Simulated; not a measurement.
## AlH$_{3}$ (P4/mbm) at 2 levels of theory

One geometry, relaxed with PBE; plane waves with PAW potentials, scalar-relativistic. No spin polarisation. Gaps are the least over mesh and band path; pressure is positive in compression.

```xyz
8
Lattice="4.7174 0.0000 0.0000 0.0000 4.7174 0.0000 0.0000 0.0000 3.4298" Properties=species:S:1:pos:R:3 pbc="T T T"
Al    2.3587    2.3587    0.0000
Al    0.0000    0.0000    0.0000
H     3.8295    1.4707    0.0000
H     3.2467    3.8295    0.0000
H     2.3587    2.3587    1.7149
H     0.8880    3.2467    0.0000
H     1.4707    0.8880    0.0000
H     0.0000    0.0000    1.7149
```

```tsv
level	cutoff (eV)	k mesh	gap (eV)	pressure (GPa)
PBE	420	6×6×8	0.81	0.0
```

**Question.** What comes out on the same cell with PBEsol?

**Answer.**
```
 level  cutoff (eV)  k mesh  gap (eV)  pressure (GPa)
PBEsol          420   6×6×8      0.61            -0.8
```

The structure comes from a generated guess; another structure or a mixture of phases may lie lower.

Wall time of the runs with 8 atoms in the input, where recorded: PBE cell relaxation, 13 s; PBE single point, 73 s; PBEsol single point, 75 s. They ran on one thread of Arm Neoverse V1. This isn't a like-for-like benchmark. The hosts were shared with other jobs. The program was a development build.
